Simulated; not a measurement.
MnNbSi, a slab in vacuum

```yaml
crystal:
  lattice:
    - [6.50530, 0.00000, 0.00000]
    - [0.04867, 3.55330, 0.00000]
    - [0.00000, 0.00000, 21.26821]
  atoms:
    - { symbol: Nb, position: [0.78448, 0.47064, 0.49155] }
    - { symbol: Nb, position: [0.26950, 0.47661, 0.44376] }
    - { symbol: Nb, position: [0.17220, 0.45612, 0.60034] }
    - { symbol: Mn, position: [0.94298, 0.00796, 0.39966] }
    - { symbol: Mn, position: [0.46193, 0.97924, 0.53471] }
    - { symbol: Mn, position: [0.82371, 0.95122, 0.59819] }
    - { symbol: Si, position: [0.56019, 0.99659, 0.42556] }
    - { symbol: Si, position: [0.07306, 0.97384, 0.50990] }
    - { symbol: Si, position: [0.58792, 0.47436, 0.59737] }
```

Single point with r2SCAN, dipole correction along c with an applied field of 0.244 V/Å, no spin polarisation. Cutoff 500 eV, PAW datasets, 3×5×1 (shifted by 0.5, 0.5, 0 steps) k mesh, fermi-dirac filling (width 0.1 eV).

(1) Metal or insulator?

(2) Which atom feels the largest force, and which way?

(3) How is the charge shared?

Origin: a slab in vacuum, so it need not be a known compound. Caveats: the exchange-correlation potential is rough where the density is thin; no spin polarisation, so a magnetic state may lie lower; the k mesh is coarse if the cell is a metal; atoms or cell far from equilibrium; stress is the mean over slab and vacuum.

## Answers

(1) It is a metal on this mesh, though the bands barely overlap, with about 13 states/eV a cell as the mean within 0.25 eV of the Fermi level, mostly Mn d (65 %) and Nb d (22 %).

(2) The largest is on Nb3: 2.48 eV/Å, components (-0.94, 0.20, -2.29). It makes 45° with the line to a nearest neighbour, Si8 at 2.66 Å, pointing towards it.

(3) Bader charges in e: Mn -0.12 to -0.01, Nb +0.81 to +1.10, Si -1.08 to -0.63. In the mean Nb gives up most and Si takes most.

The run behind this (9 atoms in its input) took 3.2 min of wall time on 2 threads (processor not recorded). The program was a development build.
